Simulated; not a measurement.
Theory: DFT PBE, scalar-relativistic, plane waves, PAW. All cells share a 420 eV cutoff and Γ-centred k meshes spaced at most about 0.3 Å⁻¹ (about 0.25 or finer for metals, 2π included). No spin polarisation in the final relaxations.

These are static total energies at zero pressure. All come from trial cells, and lower structures may exist.

Task: Order these relaxed structures of Zr2Si by energy, lowest first, with the energy over the lowest of them.
A.

```
CELL_PARAMETERS angstrom
3.67348 0.00000 0.00000
0.00000 3.67348 0.00000
0.00000 0.00000 5.13335
ATOMIC_POSITIONS crystal
Zr 0.00000 0.00000 0.00000
Zr 0.50000 0.50000 0.50000
Si 0.50000 0.50000 0.00000
```

B.

```
CELL_PARAMETERS angstrom
0.00000 3.18858 3.18858
3.18858 0.00000 3.18858
3.18858 3.18858 0.00000
ATOMIC_POSITIONS crystal
Zr 0.75000 0.75000 0.75000
Zr 0.25000 0.25000 0.25000
Si 0.00000 0.00000 0.00000
```

C.

```
CELL_PARAMETERS angstrom
4.76387 0.00000 0.00000
-2.38194 4.12564 0.00000
0.00000 0.00000 2.89004
ATOMIC_POSITIONS crystal
Zr 0.33333 0.66667 0.50000
Zr 0.66667 0.33333 0.50000
Si 0.00000 0.00000 0.00000
```

Result: B (0 meV/atom), A (268 meV/atom), C (465 meV/atom). Forms: B anti-fluorite type, Fm-3m; A P4/mmm; C P6/mmm. Counting Si atoms around Zr (those within 1.25 times the shortest such distance or 1.15 times the sum of covalent radii; a slash parts the counts of unlike sites): B has Zr 4; A has Zr 2/4; C has Zr 6.

Cells relaxed within their symmetry can be saddle points. The part of the Crystallography Open Database at hand lists Zr2Si in space group No. 140, which no cell shown has. Some types were kept out of the candidates beforehand, so the set may lack a known form.

Run times: 3 of the runs behind this (PBE cell relaxation; inputs of 3 atoms) took 6.6 to 34 s of wall time each, on one thread of Intel Xeon Platinum 8488C (Sapphire Rapids). Launch command: `dft run input.yaml --threads 1 --pin off --max-ram 2560MiB --backend cpu --events-out ev --progress --plain --runs-dir out`. The hosts were shared with other jobs. The program was a development build.
